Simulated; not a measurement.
# H-SiSi-Cl chair monolayer in a perpendicular field

What dipole does a perpendicular field induce in the H-SiSi-Cl chair monolayer, and does the gap follow? A positive field points along +c.

Main program and level: unnamed code; plane-wave DFT, PBEsol-D3(BJ), built-in PAW, in the first sound run; inputs show where later runs differ.

## (1) The structure

The cell holds 4 atoms: 1 Cl, 2 Si and 1 H. Its edges and angles: a = 3.663 Å, b = 3.663 Å, c = 22.290 Å, α = 90.0°, β = 90.0°, γ = 120.0°. Vacuum lies along c.

## (2) Relaxation

The starting cell is a guess, so the in-plane lattice and the atoms are relaxed first, with the slab cut off from its images along the normal. The program lengthens the vector along the normal by itself, so c and the volume that it reports differ from the typed ones.

Contents of input.yaml:

```yaml
crystal:
  lattice:
    - [3.663, 0.0, 0.0]
    - [-1.8315, 3.1722510541, 0.0]
    - [0.0, 0.0, 22.29]
  atoms:
    - { symbol: Cl, position: [0.6666666667, 0.3333333333, 0.4037685061] }
    - { symbol: Si, position: [0.6666666667, 0.3333333333, 0.4993270525] }
    - { symbol: Si, position: [0.3333333333, 0.6666666667, 0.5325257963] }
    - { symbol: H, position: [0.3333333333, 0.6666666667, 0.5962314939] }
  periodic: [true, true, false]
kpoints:
  mp_grid: { grid: [12, 12, 1] }
hamiltonian:
  xc: pbesol
  dispersion: d3bj
scf:
  occupations: { method: fermi_dirac, width: 0.05 }
  convergence: { dr2_threshold: 1.0e-09 }
relax:
  f_tol: 0.004
  max_steps: 90
  cell: {}
output:
  write_potential: true
  write_density: true
  volumetric_format: npy
```

Started as:

```bash
> dft run input.yaml --threads 2 --pin off --max-ram 3072MiB --backend cpu --events-out ev --progress --plain --runs-dir out
```

Numbers of over 12 decimals in the logs are rounded to 6 here.

The program printed:

```text
Warning: crystal.periodic: the lattice vector that does not repeat stood 0.000° off the slab's normal, 22.290 Å along it as the deck builds it. The run solves the slab on a vector along the normal, 32.380 Å long, with every atom where it was (on the deck's vector they left 18.00 Å outside them, and the widest stretch free of ions among them is 2.13 Å). A fractional position that the run reports is one of the run's ce [...]
Warning: relax.cell: scf.convergence.dr2_threshold = 1e-9 eV is looser than the 1.95882452951e-10 eV advised for a relaxation that steers and ends on the stress (1e-10 eV for each atom of the cell: 4, times the square of relax.cell.stress_2d_tol = 0.05 N/m over 14.3 Å (the atoms' height at the walk's start and 5 Å past either face), 3.499e-2 GPa, over a crystal's default 0.05). What an SCF threshold leaves in a stress goes as its square root, and in the free energy as the threshold itself, and one threshold admits the most on a small cell: [figures from the program's tests cut] Set scf.convergence.dr2_threshold to 1.95882452951e-10 eV or tighter. [rest of the remark cut]
crystal.periodic: the lattice vector that does not repeat stood 0.000° off the slab's normal, 22.290 Å along it as the deck builds it. The run solves the slab on a vector along the normal, 32.380 Å long, with every atom where it was (on the deck's vector they left 18.00 Å outside them, and the widest stretch free of ions among them is 2.13 Å). A fractional position that the run reports is one of the run's cell, which [...]
Engine: dft, x86_64-unknown-linux-gnu
Pseudopotentials: kind: paw
Pseudopotential: Cl, paw, valence charge 7, recommended cutoff 420 eV (normal), Cl.paw
Pseudopotential: Si, paw, valence charge 4, recommended cutoff 420 eV (normal), Si.paw
Pseudopotential: H, paw, valence charge 1, recommended cutoff 420 eV (normal), H.paw
Functional definition: PBEsol
  exchange = pbesol_x
  correlation = pbesol_c
Crystal: 4 atoms, lattice volume = 376.254 Å³
Basis set: ecut = 420 eV, 7297 PW (Γ), exchange–correlation on 50×50×450 points (8 copies of the dense FFT grid, shifted against one another)
Bands: 12, of which v1, the nominal top of the filled ones, is band 8 counted from 1 (7 counted from 0)
Symmetry: 6 space group operations
Space group: P3m1 (ITA 156), of the structure as read, at distance tolerance 7.2e-5 Å
k-points: 19 of 144 (time reversal used)
Non-local potential: Cl, projectors of the file, l = 0: 2, l = 1: 2, l = 2: 2
Non-local potential: Si, projectors of the file, l = 0: 2, l = 1: 2, l = 2: 2
Non-local potential: H, projectors of the file, l = 0: 2, l = 1: 1
PAW form: soft (Blöchl's): semilocal exchange-correlation on the pseudo side does not see the compensation charge
PAW frozen core: Cl, regenerated for the run's functional, and the local potential with it (the file was generated under x = pbe(κ = 0.804, μ = 0.219515), c = pbe(β = 0.066725))
PAW frozen core: Si, regenerated for the run's functional, and the local potential with it (the file was generated under x = pbe(κ = 0.804, μ = 0.219515), c = pbe(β = 0.066725))
PAW one-centre angular grid: Cl, 110 points (default); XC on 64 Gauss nodes
PAW one-centre angular grid: Si, 110 points (default); XC on 64 Gauss nodes
PAW one-centre angular grid: H, 110 points (default); XC on 64 Gauss nodes
Initial density: superposition of atomic densities (neutral atoms: chi_scale 0, normalization atom), corrected by the library's trained network
Initial wavefunctions: pseudopotential atomic-orbital guess
Functional: x = pbesol(κ = 0.804, μ = 0.123457), c = pbesol(β = 0.046)
SCF iter   1: F=—  HF=-2320.701775 eV  |F-HF|=—  |Δ(HF+E_count)|=         —  Δρ=2.17e-3  dr2=9.33e-2  ethr=1.77e-3  ⟨swp⟩=12.5  Hψ=2623  notcnv=0
preconditioner: auto → none  [insulator: Δε(μ)=1.668 eV  Ē_g=9.610 eV  σ=0.050 eV  W_gap=1.00  n_scr=16 (ndim 8)  ℏωp=7.7 eV  f_vac=0.767  D(μ)=0.00/eV (n_scr^D=0)  ε∞_Penn≈1.6]
SCF iter   2: F=—  HF=-2320.739499 eV  |F-HF|=—  |Δ(HF+E_count)|=   3.77e-2  Δρ=3.17e-3  dr2=3.25e-1  ethr=5.83e-4  ⟨swp⟩=5.1  Hψ=706  notcnv=0  recentre
SCF iter   3: F=—  HF=-2320.687380 eV  |F-HF|=—  |Δ(HF+E_count)|=   5.21e-2  Δρ=7.72e-4  dr2=3.83e-3  ethr=5.83e-4  ⟨swp⟩=4.5  Hψ=540  notcnv=0
SCF iter   4: F=—  HF=-2320.687364 eV  |F-HF|=—  |Δ(HF+E_count)|=   1.61e-5  Δρ=1.79e-4  dr2=1.62e-4  ethr=2.39e-5  ⟨swp⟩=2.5  Hψ=587  notcnv=0
SCF iter   5: F=—  HF=-2320.687497 eV  |F-HF|=—  |Δ(HF+E_count)|=   1.32e-4  Δρ=5.99e-5  dr2=2.32e-5  ethr=1.01e-6  ⟨swp⟩=3.2  Hψ=515  notcnv=0
SCF iter   6: F=—  HF=-2320.687475 eV  |F-HF|=—  |Δ(HF+E_count)|=   2.21e-5  Δρ=2.88e-5  dr2=3.04e-6  ethr=1.45e-7  ⟨swp⟩=2.3  Hψ=348  notcnv=0
SCF iter   7: F=—  HF=-2320.687479 eV  |F-HF|=—  |Δ(HF+E_count)|=   4.41e-6  Δρ=5.83e-6  dr2=1.52e-7  ethr=1.90e-8  ⟨swp⟩=2.7  Hψ=457  notcnv=0
SCF iter   8: F=—  HF=-2320.687472 eV  |F-HF|=—  |Δ(HF+E_count)|=   6.70e-6  Δρ=1.60e-6  dr2=8.74e-9  ethr=9.48e-10  ⟨swp⟩=3.1  Hψ=468  notcnv=0
SCF iter   9: F=-2320.687472 eV  HF=-2320.687472 eV  |F-HF|=9.35e-10  |Δ(HF+E_count)|=   1.08e-8  Δρ=4.22e-7  dr2=5.76e-10  ethr=6.25e-12  ⟨swp⟩=11.7  Hψ=1817  notcnv=0
SCF 1 converged in 9 iterations: F = -2320.687472 eV  dr2 = 5.76e-10
  greatest PAW one-centre occupation: 0.908 electrons in one spin orbital (limit 2), on the Cl atom at site 0 (counted from 0), in its partial waves of l = 0
relax step   1: F+E_penalty+E_count = -2320.68747230 eV  Δ(F+E_penalty+E_count) = +0.000e0 eV  max|allowed force component| = 1.888e0 eV/Å  Δτ_max = 0.0000 Å  P = +5.644 N/m  Ω = 376.254 Å³  fix = [c, alpha, beta]  reactions: c +0.000 N/m  (9 SCF iters, accepted)
Crystal: 4 atoms, lattice volume = 397.758 Å³
Basis set: ecut = 420 eV, 7813 PW (Γ), exchange–correlation on 50×50×450 points (8 copies of the dense FFT grid, shifted against one another)
Initial density: handed on by an earlier stage of this run
Initial wavefunctions: those handed on with the density
iter 1 solved again at ethr=2.05e-4 eV; its pass at ethr=3.10e-3 eV (dr2=3.28e-2 eV) is discarded
SCF iter   1: F=—  HF=-2320.953622 eV  |F-HF|=—  |Δ(HF+E_count)|=         —  Δρ=2.57e-3  dr2=3.31e-2  ethr=2.05e-4  ⟨swp⟩=2.0  Hψ=2493  notcnv=0
preconditioner: auto → none  [insulator: Δε(μ)=1.725 eV  Ē_g=9.754 eV  σ=0.050 eV  W_gap=1.00  n_scr=16 (ndim 8)  ℏωp=7.4 eV  f_vac=0.774  D(μ)=0.00/eV (n_scr^D=0)  ε∞_Penn≈1.6]
SCF iter   2: F=—  HF=-2320.944021 eV  |F-HF|=—  |Δ(HF+E_count)|=   9.60e-3  Δρ=1.05e-3  dr2=5.70e-3  ethr=2.05e-4  ⟨swp⟩=2.4  Hψ=415  notcnv=0
[...]
SCF iter   4: F=—  HF=-2320.989489 eV  |F-HF|=—  |Δ(HF+E_count)|=   1.23e-3  Δρ=1.27e-4  dr2=1.06e-4  ethr=2.15e-5  ⟨swp⟩=2.5  Hψ=360  notcnv=0
SCF iter   5: F=—  HF=-2320.989494 eV  |F-HF|=—  |Δ(HF+E_count)|=   5.94e-6  Δρ=5.22e-5  dr2=1.31e-5  ethr=6.60e-7  ⟨swp⟩=2.7  Hψ=441  notcnv=0
SCF iter   6: F=—  HF=-2320.989537 eV  |F-HF|=—  |Δ(HF+E_count)|=   4.21e-5  Δρ=2.26e-5  dr2=1.35e-6  ethr=8.17e-8  ⟨swp⟩=2.8  Hψ=420  notcnv=0
SCF iter   7: F=—  HF=-2320.989527 eV  |F-HF|=—  |Δ(HF+E_count)|=   9.12e-6  Δρ=3.57e-6  dr2=9.35e-8  ethr=8.44e-9  ⟨swp⟩=2.5  Hψ=403  notcnv=0
SCF iter   8: F=—  HF=-2320.989527 eV  |F-HF|=—  |Δ(HF+E_count)|=   9.94e-9  Δρ=9.41e-7  dr2=4.13e-9  ethr=5.85e-10  ⟨swp⟩=2.7  Hψ=438  notcnv=0
SCF iter   9: F=-2320.989527 eV  HF=-2320.989527 eV  |F-HF|=4.52e-10  |Δ(HF+E_count)|=   2.54e-9  Δρ=2.77e-7  dr2=6.76e-10  ethr=6.25e-12  ⟨swp⟩=11.5  Hψ=1776  notcnv=0
SCF 3 converged in 9 iterations: F = -2320.989527 eV  dr2 = 6.76e-10
relax step   3: F+E_penalty+E_count = -2320.98952748 eV  Δ(F+E_penalty+E_count) = -4.671e-2 eV  max|allowed force component| = 1.129e-1 eV/Å  Δτ_max = 0.0238 Å  P = +0.361 N/m  Ω = 412.158 Å³  energy of the carried Pulay correction = -1.855e-3 eV  fix = [c, alpha, beta]  reactions: c +0.000 N/m  (9 SCF iters, accepted)
[...]
relax step   4: F+E_penalty+E_count = -2320.99070404 eV  Δ(F+E_penalty+E_count) = -1.177e-3 eV  max|allowed force component| = 8.491e-2 eV/Å  Δτ_max = 0.0129 Å  P = +0.034 N/m  Ω = 416.869 Å³  energy of the carried Pulay correction = -2.086e-3 eV  fix = [c, alpha, beta]  reactions: c +0.000 N/m  (8 SCF iters, accepted)
[...]
relax step   5: F+E_penalty+E_count = -2320.99116461 eV  Δ(F+E_penalty+E_count) = -4.606e-4 eV  max|allowed force component| = 1.796e-2 eV/Å  Δτ_max = 0.0077 Å  P = -0.025 N/m  Ω = 416.579 Å³  energy of the carried Pulay correction = -2.072e-3 eV  fix = [c, alpha, beta]  reactions: c -0.000 N/m  (7 SCF iters, accepted)
[...]
relax step   6: F+E_penalty+E_count = -2320.99119001 eV  Δ(F+E_penalty+E_count) = -2.540e-5 eV  max|allowed force component| = 8.799e-4 eV/Å  Δτ_max = 0.0012 Å  P = -0.001 N/m  Ω = 416.418 Å³  energy of the carried Pulay correction = -2.064e-3 eV  fix = [c, alpha, beta]  reactions: c -0.000 N/m  (7 SCF iters, accepted)
Basis set: ecut = 420 eV, 8173 PW (Γ), exchange–correlation on 54×54×450 points (8 copies of the dense FFT grid, shifted against one another)
Initial wavefunctions: pseudopotential atomic-orbital guess (no wavefunctions were taken with the density)
iter 1 solved again at ethr=1.35e-6 eV; its pass at ethr=3.10e-3 eV (dr2=2.16e-4 eV) is discarded
SCF iter   1: F=—  HF=-2320.993236 eV  |F-HF|=—  |Δ(HF+E_count)|=         —  Δρ=1.00e-4  dr2=3.13e-6  ethr=1.35e-6  ⟨swp⟩=4.4  Hψ=3426  notcnv=0
preconditioner: auto → none  [insulator: Δε(μ)=1.783 eV  Ē_g=8.331 eV  σ=0.050 eV  W_gap=1.00  n_scr=16 (ndim 8)  ℏωp=6.8 eV  f_vac=0.772  D(μ)=0.00/eV (n_scr^D=0)  ε∞_Penn≈1.7]
SCF iter   2: F=—  HF=-2320.994185 eV  |F-HF|=—  |Δ(HF+E_count)|=   9.48e-4  Δρ=5.02e-5  dr2=1.38e-6  ethr=1.96e-8  ⟨swp⟩=3.1  Hψ=475  notcnv=0
SCF iter   3: F=—  HF=-2320.994541 eV  |F-HF|=—  |Δ(HF+E_count)|=   3.56e-4  Δρ=2.30e-5  dr2=3.53e-6  ethr=8.63e-9  ⟨swp⟩=2.5  Hψ=388  notcnv=0  recentre
SCF iter   4: F=—  HF=-2320.994640 eV  |F-HF|=—  |Δ(HF+E_count)|=   9.90e-5  Δρ=3.66e-6  dr2=7.02e-8  ethr=8.63e-9  ⟨swp⟩=2.4  Hψ=327  notcnv=0
SCF iter   5: F=—  HF=-2320.994645 eV  |F-HF|=—  |Δ(HF+E_count)|=   4.45e-6  Δρ=9.93e-7  dr2=3.21e-9  ethr=4.39e-10  ⟨swp⟩=3.1  Hψ=434  notcnv=0
SCF iter   6: F=-2320.994645 eV  HF=-2320.994645 eV  |F-HF|=3.01e-8  |Δ(HF+E_count)|=   2.10e-7  Δρ=4.21e-7  dr2=4.51e-10  ethr=6.25e-12  ⟨swp⟩=14.9  Hψ=2054  notcnv=0
SCF 7 converged in 6 iterations: F = -2320.994645 eV  dr2 = 4.51e-10
relax step   7: F+E_penalty+E_count = -2320.99464484 eV  Δ(F+E_penalty+E_count) = -3.455e-3 eV  max|allowed force component| = 2.112e-3 eV/Å  Δτ_max = 0.0000 Å  P = +0.039 N/m  Ω = 416.418 Å³  fix = [c, alpha, beta]  reactions: c +0.000 N/m  stress off target by 3.94e-2 N/m on what of the cell is left free  SCF on the basis re-selected at this cell (its energy is not comparable with the rows above)  (6 SCF iters)
basis re-selected at this cell: Δ(F+E_penalty+E_count) = -3.455e-3 eV, ΔP = +0.040 N/m vs the last step (what re-selecting the basis moved, of the pressure what is left beyond the Pulay correction that the steps carried, after the strain that the cell walked since its last selection, with what the two solves' SCF thresholds leave and, on support functions, any second-order correction that the steps lacked; it is no measure of the basis error at this ecutwfc). The dense FFT grid was sized anew with the basis: this SCF ran on 27×27×225 points, the steps before it on 25×25×225, so part of this shift can come from that change (see relax.cell in the input reference). [rest of the remark cut]
WARN: The output density's exchange-correlation potential varies sharply where the density is thin. Do not read a vacuum level from v_tot or v_xc, or from such a field of the output density. On a cell that repeats whose density bears no net charge and no dipole along the vacuum's axis use v_es (v_loc + v_h of the components); under efield.dipole_correction with no amplitude use v_es + v_field, which holds any externa [...]
SCF converged after 6 iterations
Free energy (F): -2320.994645 eV
Harris-Foulkes:  -2320.994645 eV  (|F-HF|=3.01e-8)
Internal energy: -2320.994645 eV  (E = F + TS)
E sigma→0 (E₀):  -2320.994645 eV
Fermi energy:    -4.494157 eV
--- Per-component energies (eV) ---
  E_band       = -176.249082
  E_kinetic    = 254.727296
  E_local      = -11846.158086  (includes V_loc(G=0)·N_el)
  E_nonlocal   = 82.520533
  E_hartree    = 5780.341269
  E_xc         = -223.216993
  E_vxc        = -225.179343  (∫ρ·V_xc dr)
  E_paw        = -1640.183873  (= ΣΔE_a)
  E_vpaw       = -2.840869  (= ΣTr[D̂ρ^β])
  E_aug_tail   = -0.001069  (compensation charges beyond the density's cutoff)
  E_ewald      = 5271.231134
  E_disp       = -0.396411  (pairwise vdW)
  E_core_change = 0.141553  (= ΣΔE_core)
  E_smearing   = -0.000000  (= −TS)
  E_closure    = -0.000000  (closes the sum)
  Σ components = -2320.994645   (vs F -2320.994645, Δ=0.00e0)
--- Forces (eV/Å), atoms counted from 1 ---
  atom   1  Cl     0.00000000     0.00000000    -0.00013890
  atom   2  Si     0.00000000     0.00000000     0.00062250
  atom   3  Si     0.00000000     0.00000000     0.00163957
  atom   4  H     -0.00000000     0.00000000    -0.00210864
  max |Σ_I F_I| component: 1.45e-5 eV/Å
--- 2D stress c σ (N/m, compression-positive) ---
        0.039432       0.000000      -0.000000
        0.000000       0.039432      -0.000000
       -0.000000      -0.000000       0.000000
  P = ½ c Tr σ = 0.0394 N/m
--- Band table (eV; the first three rows and the last of 19) ---
  k-point 0: bands = [... 4 lower, -7.7811, -7.7811, -5.3617, -5.3617, -3.5530, -1.6913, -1.6913, -1.6215]
  k-point 1: bands = [... 4 lower, -7.9383, -7.8201, -5.9109, -5.4938, -3.1910, -1.8140, -1.4023, -1.3566]
  k-point 2: bands = [... 4 lower, -8.3609, -7.9257, -6.7715, -5.7851, -2.9596, -1.9262, -0.7531, -0.6669]
  k-point 18: bands = [... 4 lower, -9.3662, -9.3018, -7.8004, -7.6135, -1.9070, -1.1685, -0.2949, 1.1015]
  the weakly bound empty levels are not read free of the cell's end (no_gap_told)
--- Relaxed structure (6 steps of the walk, 6 accepted, 1 SCFs on fresh bases) ---
  F+E_penalty+E_count = -2320.99464484 eV   max|allowed force component| = 2.112e-3 eV/Å   (the final SCF, on the basis selected at the relaxed cell)
  cell:  # Å, volume = 416.4176 Å³
    - [3.853548, 0, 0]
    - [-1.926774, 3.337271, 0]
    - [0, 0, 32.379999996124]
  atoms:
    - { symbol: Cl, position: [0.666667, 0.333333, 0.278959] }
    - { symbol: Si, position: [0.666667, 0.333333, 0.342633] }
    - { symbol: Si, position: [0.333333, 0.666667, 0.365280] }
    - { symbol: H, position: [0.333333, 0.666667, 0.411831] }
```

Wall time 26 s (2 threads of AMD EPYC 9R45, shared host); peak memory 0.61 GiB; 38 s of CPU time.

The steps of the relaxation:

```csv
step,energy less that of the first step (eV),largest force component (eV/Å),volume (Å³)
1,0.0000,1.8875,376.25
2,-0.2553,0.5880,397.76
3,-0.3021,0.1129,412.16
4,-0.3032,0.0849,416.87
5,-0.3037,0.0180,416.58
6,-0.3037,0.0009,416.42
7*,-0.3072,0.0021,416.42
```

Relaxation steps marked * repeat the geometry before them on a plane-wave basis chosen anew for their cell, so energy and pressure can jump there.

Forces are held to the 6 operations that the run works with; a distortion that breaks them can't arise in this run.

```
cell as run  before  after  change
      a (Å)   3.663  3.854  +5.2 %
      b (Å)   3.663  3.854  +5.2 %
```

The atoms that moved most (Å, along periodic axes as changes of fractional coordinates times the final cell, across vacuum about the mean position):

```
atom     dx     dy      dz  length
  H4  0.000  0.000   0.045   0.045
 Si3  0.000  0.000  -0.042   0.042
 Si2  0.000  0.000  -0.036   0.036
 Cl1  0.000  0.000   0.033   0.033
```

The relaxed structure:

```xyz
4
Lattice="3.8535 0.0000 0.0000 -1.9268 3.3373 0.0000 0.0000 0.0000 32.3800" Properties=species:S:1:pos:R:3
Cl    1.9268    1.1124    9.0327
Si    1.9268    1.1124   11.0944
Si    0.0000    2.2248   11.8278
H     0.0000    2.2248   13.3351
```

The lattice constant a goes from 3.663 to 3.854 Å.

(Continued in part 2 of 4.)

[Logs are printed without paths, hosts, clocks, repeated set-up lines and the standing remarks that a program may print on its own settings, such as how far it seeks lower states.]

[Hosts, paths, dates, database ids (printed as entryN), source tags and the programs' standing remarks are cut or masked in the printed files.]

[Maps of the electrostatic potential energy from the program leave out the sawtooth potential of an applied field or a dipole correction, so their vacuum need not be flat; planar profiles and work functions include it.]
